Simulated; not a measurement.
# ThGe2 (AlB2 type): other levels of theory at one geometry

The task here is to estimate one member of a computed series from the others.

Computed with an electronic-structure code (DFT at several levels, plane waves, PAW, unless a step's input says otherwise).

### The starting structure

Symmetry: P6/mmm, No. 191, hexagonal system. The conventional cell has a = 4.450 Å, b = 4.450 Å, c = 4.032 Å, α = 90.00°, β = 90.00°, γ = 120.00°. Th (site symmetry 6/mmm) has 12 Ge at 3.27 Å as nearest neighbours. Ge (site symmetry -6m2) has 3 Ge at 2.57 Å as nearest neighbours.

Coordinates:

```
Th Ge
1.0
     4.44978    0.00000    0.00000
    -2.22489    3.85362    0.00000
     0.00000    0.00000    4.03209
Th Ge
1 2
Direct
  0.00000 0.00000 0.00000
  0.33333 0.66667 0.50000
  0.66667 0.33333 0.50000
```

This cell comes from an earlier session at PBE: 23.047 Å³/atom at 0.00 GPa, on a 10×10×8 mesh, a metal on this mesh.

Levels to run: PBE+SOC; r²SCAN; PBEsol; LDA; HSE06. Hardware: 2 threads of Intel Xeon Platinum 8259CL at 2.50GHz (Skylake/Cascade Lake), shared host.

The first run:

File input.yaml:

```yaml
crystal:
  lattice:
    - [4.449778006, 0.0, 0.0]
    - [-2.224889003, 3.8536207944, 0.0]
    - [0.0, 0.0, 4.0320893037]
  atoms:
    - { symbol: Th, position: [0.0, 0.0, 0.0] }
    - { symbol: Ge, position: [0.3333333333, 0.6666666667, 0.5] }
    - { symbol: Ge, position: [0.6666666667, 0.3333333333, 0.5] }
basis:
  ecutwfc: 420
  ecutrho_ratio: 4
kpoints:
  mp_grid: { grid: [10, 10, 8] }
hamiltonian:
  xc: pbe
scf:
  occupations: { method: gaussian, width: 0.05 }
output:
  forces: true
  stress: true
  eigenvalues: true
  populations: true
  hubbard: { sites: [{ species: Th, l: f }] }
  dos: { projected: true, de: 0.02 }
  write_density: true
  write_potential: true
  elf: true
  volumetric_format: npy
magnetization:
  noncollinear: true
  spin_orbit: true
```

The run is started by

```console
$ dft run input.yaml --threads 2 --pin off --max-ram 3072MiB --backend cpu --events-out ev --progress --plain --runs-dir out
```

Steps of the session up to this table: PBE+SOC; r²SCAN; PBEsol; LDA; HSE06.

One table of the session follows, with a row left open; its other results are not shown here.

| level | pressure (GPa) |
| --- | --- |
| PBE | 0.0 |
| LDA | -5.4 |
| PBEsol | -3.6 |
| PBE+SOC | -0.1 |
| r²SCAN | -1.0 |
| HSE06 | ? |

**Question.** Estimate the row for HSE06.

The run gave: pressure (GPa): -1.2. In the column «pressure (GPa)» it lies between PBEsol (-3.6) and r²SCAN (-1.0).

The pressure runs from -5.4 GPa (LDA) to 0.0 GPa (PBE); a negative pressure means that level wants a smaller cell, a positive one a larger cell. Total energies of different levels have different zeros and can't be compared.

Caveats from the session: Warnings in the runs' records: stress exchange threshold loose, stress scf threshold loose, filled band counts differ across k points.
